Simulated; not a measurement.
**RbZn4As3: a first pass over candidate cells**

Level of theory: DFT PBE, scalar-relativistic, plane waves, PAW. The screen uses 420 eV, coarse Γ-centred meshes (up to 0.6 Å⁻¹ on the start cell), Gaussian smearing of 0.2 eV, tolerances of 0.08 eV/Å and 0.8 GPa and 16 steps at most, with the symmetry of each start kept. No spin polarisation. Energies are free energies per atom, good to about 0.1 eV/atom between metallic cells, end volumes are rough, and groups of ends are read at 0.1 Å.

The candidates are structure types from databases with the species swapped and random cells on Wyckoff sites, with guessed sizes.

```csv
#,made from,sites,V start (Å³/atom)
1,random sites (R-3m),"Rb 3b; Zn 6c, 6c; As 9e",20.7
2,random sites (P6/mmm),"Rb 1b; Zn 3g, 1a; As 3f",20.7
3,random sites (Pm-3m),"Rb 1b; Zn 1a, 3d; As 3c",23.5
4,KCu4Se3 cell (P4/mmm),"Rb 1d; Zn 4i; As 2g, 1c",19.9
5,random sites (F-43m),"Rb 4c; Zn 16e; As 4a, 4b, 4d",23.3
6,Fe4Te3Se cell (P4mm),"Rb 1a; Zn 2c, 2c; As 1a, 1b, 1b",20.9
7,random sites (R3m),"Rb 3a; Zn 9b, 3a; As 9b",24.3
8,AlNi4As3 cell (P-6m2),"Rb 1e; Zn 2g, 2g; As 1f, 2h",19.4
9,random sites (Fmmm),"Rb 4b; Zn 8i, 8c; As 8d, 4a",24.7
10,random sites (I4/mmm),"Rb 2b; Zn 8j; As 4c, 2a",21.9
11,random sites (C2/m),"Rb 2a; Zn 4g, 4i; As 4h, 2d",25.5
12,BaMg4Ge3 cell (P4/mmm),"Rb 1a; Zn 4i; As 1b, 2h",24.9
13,Ca4Cd3Au cell (P4/mmm),"Rb 1a; Zn 2h, 2h; As 2g, 1b",25.1
14,Mg3MnTe4 cell (P-4m2),"Rb 1b; Zn 2g, 2g; As 2e, 1c",28.6
15,random sites (P6/mmm),"Rb 1a; Zn 2c, 2d; As 3g",26.2
16,KCd4P3 cell (R-3m),"Rb 3b; Zn 6c, 6c; As 6c, 3a",21.8
17,KNa3H4 cell (Pm-3m),"Rb 1b; Zn 1a, 3c; As 3d",22.5
18,random sites (P6/mmm),"Rb 1b; Zn 2d, 2e; As 3f",23.6
19,random sites (P6/mmm),Rb 1b; Zn 4h; As 3g,22.1
20,random sites (Pm-3m),"Rb 1a; Zn 1b, 3c; As 3d",25.4
21,random sites (I4/mmm),"Rb 2a; Zn 4c, 4e; As 4d, 2b",26.1
22,RbCu4Se3 cell (P4/mmm),"Rb 1b; Zn 4i; As 1a, 2h",19.5
23,Mn4Sb3As cell (P-6m2),"Rb 1a; Zn 2h, 2h; As 1b, 2i",21.7
24,Sr4GaSi3 cell (Pmm2),"Rb 1a; Zn 1a, 1b, 1d, 1c; As 1b, 1d, 1c",26.6
25,random sites (P6/mmm),"Rb 1a; Zn 2c, 2e; As 3g",21.3
26,random sites (P-6m2),"Rb 1f; Zn 2h, 2i; As 2g, 1b",22.3
27,random sites (P4/mmm),"Rb 1a; Zn 4j; As 2f, 1b",21.3
28,MnZn3S4 cell (P3m1),"Rb 1a; Zn 1a, 1a, 1b, 1b; As 1a, 1b, 1b",23.7
29,random sites (R-3m),"Rb 3b; Zn 9d, 3a; As 9e",21.7
30,random sites (F-43m),"Rb 4d; Zn 16e; As 4b, 4a, 4c",26.5
```

Task: Which candidates end lowest after the short relaxation, and how do the others rank?

Result: The lowest end has space group P4/mmm (No. 123) and 23.3 Å³/atom; candidates 4, 12 and 22 all fall into it. Stopped early on the way there: 14. The lowest start before relaxing, candidate 16, ends close behind. 1 other end lies within 0.1 eV/atom of it, so the top isn't resolved yet.

| # | E start (eV/atom) | E end (eV/atom) | end group | V end (Å³/atom) | finished | same end as |
| --- | --- | --- | --- | --- | --- | --- |
| 22 | 0.13 | 0.00 | P4/mmm | 23.3 | yes | - |
| 12 | 0.23 | 0.00 | P4/mmm | 23.2 | yes | 22 |
| 4 | 0.08 | 0.00 | P4/mmm | 23.1 | yes | 22 |
| 16 | 0.05 | 0.01 | R-3m | 23.4 | yes | - |
| 14 | 0.76 | 0.04 | P-4m2 | 24.2 | stopped early | 22 |
| 23 | 0.67 | 0.22 | P-6m2 | 25.2 | yes | - |
| 8 | 0.64 | 0.22 | P-6m2 | 24.7 | yes | 23 |
| 28 | 0.78 | 0.24 | P3m1 | 26.8 | yes | - |
| 6 | 1.18 | 0.25 | P4mm | 24.6 | yes | - |
| 7 | 2.15 | 0.32 | R3m | 28.7 | stopped early | - |
| 1 | 0.44 | 0.32 | R-3m | 21.5 | yes | - |
| 9 | 1.59 | 0.33 | Fmmm | 29.0 | yes | - |
| 24 | 1.07 | 0.36 | Pmm2 | 23.3 | yes | - |
| 19 | 0.72 | 0.39 | P6/mmm | 29.3 | yes | - |
| 13 | 0.80 | 0.43 | P4/mmm | 21.5 | yes | - |
| 21 | 0.56 | 0.49 | I4/mmm | 22.0 | yes | - |
| 26 | 0.84 | 0.61 | P-6m2 | 23.6 | yes | - |
| 17 | 0.63 | 0.63 | Pm-3m | 21.9 | yes | - |
| 2 | 0.82 | 0.66 | P6/mmm | 22.0 | yes | - |
| 5 | 1.76 | 0.67 | F-43m | 38.3 | yes | - |
| 30 | 1.96 | 0.67 | F-43m | 37.1 | yes | 5 |
| 15 | 3.07 | 0.68 | P6/mmm | 35.3 | yes | - |
| 29 | 0.72 | 0.70 | R-3m | 21.0 | yes | - |
| 11 | 1.21 | 0.74 | C2/m | 28.2 | yes | - |
| 20 | 0.80 | 0.78 | Pm-3m | 23.4 | yes | - |
| 3 | 0.78 | 0.78 | Pm-3m | 23.5 | yes | 20 |
| 18 | 1.52 | 0.86 | P6/mmm | 30.7 | yes | - |
| 25 | 1.26 | 0.86 | P6/mmm | 30.6 | yes | 18 |
| 27 | 1.98 | 0.90 | P4/mmm | 37.1 | yes | - |
| 10 | 3.99 | 1.27 | I4/mmm | 46.4 | yes | - |

Energies count from the lowest end; groups are read at 0.1 Å. Cells stopped early, at the step cap or the time limit, are upper bounds. Ends are matched loosely, so a merged end can be a slightly distorted copy, and ends listed apart can be strained forms of one structure.

The runs shown took about 62 CPU minutes on Arm Neoverse V1, a shared host. Some candidate types were left out of the draw beforehand, so a known form may be missing.
